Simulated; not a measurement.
SiSnHH (chair-type functionalised monolayer) under strain

SiSnHH (chair-type functionalised monolayer), relaxed with r2SCAN. In-plane lattice: a = 4.273 Å, b = 4.273 Å, γ = 120.0°; thickness between the outer nuclei 3.99 Å. Si is surrounded by 1 H at 1.49 Å and 3 Sn at 2.59 Å; Sn is surrounded by 1 H at 1.72 Å and 3 Si at 2.59 Å; H is surrounded by 1 Si at 1.49 Å; H is surrounded by 1 Sn at 1.72 Å.

The axes x, y and z are those of this cell:
```
CELL_PARAMETERS angstrom
4.27331 0.00000 0.00000
-2.13666 3.70080 0.00000
0.00000 0.00000 31.60587
ATOMIC_POSITIONS crystal
Si 0.33333 0.66667 0.32819
Sn 0.66667 0.33333 0.30368
H 0.33333 0.66667 0.37540
H 0.66667 0.33333 0.24929
```
Periodic in the plane only; c spans the vacuum.

Unstrained: With PBE the gap is 1.381 eV and direct, at Γ. r2SCAN gives a direct gap of 1.667 eV at Γ. With HSE06 the gap is 2.046 eV and direct, at Γ. Meshes: PBE 12×12×1, r2SCAN 12×12×1, HSE06 6×6×1. Strains are changes of length per length, and xy shears are angles. After each strain the atoms were relaxed again with r2SCAN within the symmetry that the strain leaves, so tilts or polar shifts that break it weren't tested; points keep the names that they have in the unstrained zone. No spin polarisation. The prototype was imposed, so other structures may be more stable.

Changes of the least gap in eV (an overlap counts as a negative gap):
```
                                     strain  area change (%)  space group     PBE  r2SCAN   HSE06  energy rise, r2SCAN (meV/atom)
                    uniaxial -1.5 % along y             -1.5            –  +0.033  +0.034  +0.040                             1.2
xy shear, engineering strain (angle) -1.5 %              0.0            –  -0.062  -0.065  -0.064                             0.5
                    in-plane biaxial -3.0 %             -5.9            –  +0.380  +0.393  +0.411                            13.2
                    in-plane biaxial +0.5 %             +1.0            –  -0.065  -0.069  -0.071                             0.4
```

Uniaxial -1.5 % along y, other directions held. HSE06: the gap goes from 2.046 to 2.086 eV (+0.040 eV). Stress change with r2SCAN, compression positive: xx +0.19, yy +0.69 N/m.

Xy shear, engineering strain (angle) -1.5 %. HSE06: the gap goes from 2.046 to 1.982 eV (-0.064 eV). Stress change with r2SCAN, compression positive: xx 0.00, yy 0.00, xy +0.25 N/m.

In-plane biaxial -3.0 %. HSE06: the gap goes from 2.046 to 2.457 eV (+0.411 eV). Stress change with r2SCAN, compression positive: xx +1.90, yy +1.90 N/m. For HSE06, dE_g/d ln A = -6.7 eV over this step.

In-plane biaxial +0.5 %. HSE06: the gap goes from 2.046 to 1.975 eV (-0.071 eV). Stress change with r2SCAN, compression positive: xx -0.28, yy -0.28 N/m. For HSE06, dE_g/d ln A = -7.2 eV over this step.

Spin-orbit coupling is left out, which matters wherever the heavy atoms make up the band edges.

The meshes of the hybrids are coarse, so their gaps aren't converged to the digits shown.

For some runs the program warns that the potential is rough where the density is thin, which bears on empty states near the vacuum.

Wall-clock times with 4 atoms in the input: PBE single point (5 runs), 4.9 to 17 s each; r2SCAN single point (5 runs), 11 to 40 s each; HSE06 single point (5 runs), 81 s to 2.8 min each. They ran on 4 threads of Intel Xeon at 2.8 GHz (Skylake/Cascade Lake). Launch command: `dft run input.yaml --threads 4 --pin off --max-ram 5529MiB --backend cpu --events-out ev --progress --plain --runs-dir out`. This isn't a like-for-like benchmark. The hosts were shared, so the times are rough. The program was a development build.
